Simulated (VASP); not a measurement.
Runs of VASP 6.6.1 on NbSeS. The cell holds a slab with vacuum, 3 atoms: a = 3.562 Å, b = 3.562 Å, c = 32.000 Å, α = 90.00°, β = 90.00°, γ = 120.00°. The cell was built by a generator and needn't be a form met in nature.

| cell | k mesh | gap on the mesh (eV) | largest force (eV/Å) |
| --- | --- | --- | --- |
| P3m1, 117.21 Å³/atom | 6 × 6 × 1 | none | 2.11 |
| P3m1, 105.08 Å³/atom | 15 × 15 × 1 | none | (a) |
| P3m1, 105.37 Å³/atom | 15 × 15 × 1 | none | 0.02 |
| P3m1, 105.08 Å³/atom | 6 × 6 × 1 | none | 0.03 |

Alike in all rows: task single point; level PBE+D3(BJ); potentials or basis VASP PAW PBE potentials, release 64 (Nb_sv, S, Se); no spin polarisation; cutoff (eV) 520; smearing gaussian 0.1 eV.

Question: Estimate the missing entries.

Answer: (a) 0.08.

A k mesh can miss the band edges, and the runs leave out spin-orbit coupling on Nb, Se.

A gap of «none» marks a metal or a gap under the smearing width.

Time and hardware: 4 timed runs behind this (PBE+D3(BJ) single point; inputs of 3 atoms) took 67 s to 5.3 min of wall time each, on one MPI rank of AMD EPYC 9R45 (Zen 5). Launch command: `mpirun -np 1 vasp_std > vasp.out`. The hosts were shared, so the times are rough.
